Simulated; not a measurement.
## What a trial cell of P₂Pd relaxes into

Method: DFT PBE, scalar-relativistic, plane waves, PAW. Cutoff 420 eV, Γ-centred k mesh, Gaussian smearing, no spin polarisation in the final step.

The start puts P₂Pd on the Cu2Sb structure type (P4/nmm, No. 129), with Pd in place of Sb, P in place of Cu, at a guessed volume.

```xyz
6
Lattice="3.9939 0.0000 0.0000 0.0000 3.9939 0.0000 0.0000 0.0000 6.0940" Properties=species:S:1:pos:R:3 pbc="T T T"
P     0.0000    0.0000    0.0000
P     1.9970    1.9970    0.0000
P     0.0000    1.9970    1.6454
P     1.9970    0.0000    4.4486
Pd    0.0000    1.9970    4.2658
Pd    1.9970    0.0000    1.8282
```

Cell and atoms relax at zero pressure; the relaxation can't lower the symmetry of the start. After a coarse first stage the cell is made exact in the group found at 0.06 Å.

Energies over the elements count from the elements' standard structures at the same level, with no empirical corrections.

Describe the relaxed structure.

It keeps P4/nmm (No. 129), but not the shape of the type it started on. Conventional cell: a = 3.419 Å, c = 8.086 Å. P on Wyckoff site a (2 atoms of the primitive cell) has 4 P at 2.42 Å; P on Wyckoff site c (2 atoms of the primitive cell) has 5 Pd at 2.41–2.50 Å; Pd has 5 P at 2.41–2.50 Å.

```cif
data_structure
_symmetry_space_group_name_H-M 'P4/nmm:1'
_symmetry_Int_Tables_number 129
_cell_length_a 3.4193
_cell_length_b 3.4193
_cell_length_c 8.0859
_cell_angle_alpha 90.000
_cell_angle_beta 90.000
_cell_angle_gamma 90.000
_cell_volume 94.54
loop_
_atom_site_label
_atom_site_type_symbol
_atom_site_symmetry_multiplicity
_atom_site_Wyckoff_symbol
_atom_site_fract_x
_atom_site_fract_y
_atom_site_fract_z
_atom_site_occupancy
P1 P 2 a 0.00000 0.00000 0.00000 1
P2 P 2 c 0.00000 0.50000 0.39101 1
Pd1 Pd 2 c 0.00000 0.50000 0.68967 1
```

What are its volume, energy, density and gap?

The volume per atom is 15.76 Å³ and the density is 5.91 g/cm³. The energy over the elements is 0.06 eV/atom and the gap on the 12×12×6 mesh is 0 eV (a metal).

The final run used a 12×12×6 mesh on its 6-atom cell and 0.10 eV smearing. For metals, differences of a few meV/atom aren't resolved. Symmetry constrained the relaxation, so the result can be a saddle point.

Cost: 6 timed runs behind this took 3.8 s to 2.2 min of wall time each (median 16 s), on one thread of Arm Neoverse V1 (where recorded). For example: PBE single point, 3.8 s; PBE cell relaxation (3 runs), 25 s to 2.2 min each. Launch command of the longest: `dft run input.yaml --threads 1 --pin off --max-ram 2560MiB --backend cpu --events-out ev --progress --plain --runs-dir out`. The times give a sense of scale, and aren't a controlled comparison. Some hosts were shared, and the program was a development build.
